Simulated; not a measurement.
Notes on Rb₂H₄Pd

```yaml
crystal:
  lattice:
    - [5.84136, 0.01006, -0.01017]
    - [0.01006, 5.85859, 0.02137]
    - [-0.01482, 0.03115, 8.53004]
  atoms:
    - { symbol: Pd, position: [0.01546, 0.04508, 0.99098] }
    - { symbol: Pd, position: [0.49080, 0.50845, 0.51385] }
    - { symbol: H, position: [0.17993, 0.23538, 0.01509] }
    - { symbol: H, position: [0.35152, 0.73133, 0.50035] }
    - { symbol: H, position: [0.80995, 0.78786, 0.00634] }
    - { symbol: H, position: [0.70022, 0.26792, 0.50101] }
    - { symbol: H, position: [0.99535, 0.95991, 0.19989] }
    - { symbol: H, position: [0.49016, 0.49166, 0.67756] }
    - { symbol: H, position: [0.46932, 0.51228, 0.32818] }
    - { symbol: H, position: [0.99346, 0.00714, 0.79051] }
    - { symbol: Rb, position: [0.01189, 0.49920, 0.24804] }
    - { symbol: Rb, position: [0.98177, 0.48710, 0.74552] }
    - { symbol: Rb, position: [0.51418, 0.96483, 0.24671] }
    - { symbol: Rb, position: [0.51261, 0.97783, 0.73577] }
```

The numbers come from plane-wave PAW DFT: PBE, no spin polarisation, 420 eV, 3×3×2 (shifted by 0.5, 0, 0.5 steps) k points, fermi-dirac occupations (width 0.1 eV). Nothing was relaxed.

Question: What is the band gap?

Answer: The gap on the k mesh is 2.90 eV; the mesh may miss the band edges, so the true gap of this level can be smaller.

Question: Which element gives electrons and which takes them?

Answer: Bader charges in e: Rb +0.78, Pd -0.17 to -0.13, H -0.44 to -0.26. In the mean Rb gives up most and H takes most.

Question: Describe some of the short contacts.

Answer: Pd–H at 1.40 Å: least valence density 1.42 e/Å³ and ELF 0.55 there. H–H at 2.22 Å: least valence density 0.18 e/Å³ and ELF 0.23 there. Rb–H at 2.65 Å: least valence density 0.11 e/Å³ and ELF 0.07 there, a closed-shell (ionic or weak) contact. These are pseudo-fields; inside the PAW spheres they differ from the all-electron ones.

Question: Is the cell too large or too small?

Answer: The pressure is 2.4 GPa (compression positive), so with the atoms held at these fractions the cell would first expand; the forces are large, so a full relaxation may end otherwise. The principal stresses 0.8, 1.6, 4.9 GPa differ, so its shape would change too.

Origin: a strained cell with displaced atoms, so it need not be a known compound. Caveats: an odd or shifted mesh can miss the band edges, so this level's true gap may be smaller; atoms or cell far from equilibrium.

The run behind this (14 atoms in its input) took 2 min of wall time on 2 threads (processor not recorded). The program was a development build.
